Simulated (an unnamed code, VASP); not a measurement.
**One calculation of MgO2, two programs**

```xyz
6
Lattice="-1.9994 1.9994 2.3632 1.9994 -1.9994 2.3632 1.9994 1.9994 -2.3632" Properties=species:S:1:pos:R:3 pbc="T T T"
Mg    0.0000    0.0000    1.1816
Mg    0.0000    0.0000    3.5448
O     2.4955    0.4961    0.0000
O     1.5033    0.4961    2.3632
O    -0.4961    1.5033    2.3632
O     0.4961    1.5033    0.0000
```

Alike in both runs: functional PBE; k mesh 8 × 8 × 8; no spin polarisation.

The unnamed code relaxed the structure, and its values are those at the end. VASP's run is a single point on that final structure, the one shown.

|  | VASP | unnamed code |
| --- | --- | --- |
| version | VASP 6.6.1 | unnamed code |
| potentials or method | VASP PAW PBE potentials, release 64 (Mg, O) | scalar-relativistic, plane waves, PAW |
| plane-wave cutoff (eV) | 520 | 420 |
| occupations | gaussian, width 0.01 eV | fixed |
| valence electrons in the cell | 28 | 44 |

VASP gave:

* gap on the k mesh at the Fermi level (eV): 3.81
* least direct gap on the mesh (eV): 4.80
* rms of the force components (eV/Å): 0.114

**Question.** Which values does the unnamed code return?

**Answer.** gap on the k mesh at the Fermi level (eV): 3.86; least direct gap on the mesh (eV): 4.84; rms of the force components (eV/Å): 0.001.

The two sets of potentials don't hold the same shells in valence.

 A k mesh can miss the band edges. Expect the measured gap to be larger: semilocal functionals such as PBE lack the derivative discontinuity.

Run times:

|  | unnamed code | VASP |
| --- | --- | --- |
| wall time | 35 s | not given |
| run on | 2 threads | 1 core |
| processor | Intel Xeon at 2.5 GHz (Skylake/Cascade Lake) | AMD EPYC 9R45 (Zen 5) |
| launch command | `dft run input.yaml --threads 2 --pin off --max-ram 5120MiB --backend cpu --events-out ev --progress --plain --runs-dir out` | `mpirun -np 1 vasp_std > vasp.out` |

Each run was timed once on a host shared with other jobs, which can slow it. The unnamed code's time covers its whole relaxation, of 6 steps. The unnamed code was a development build.
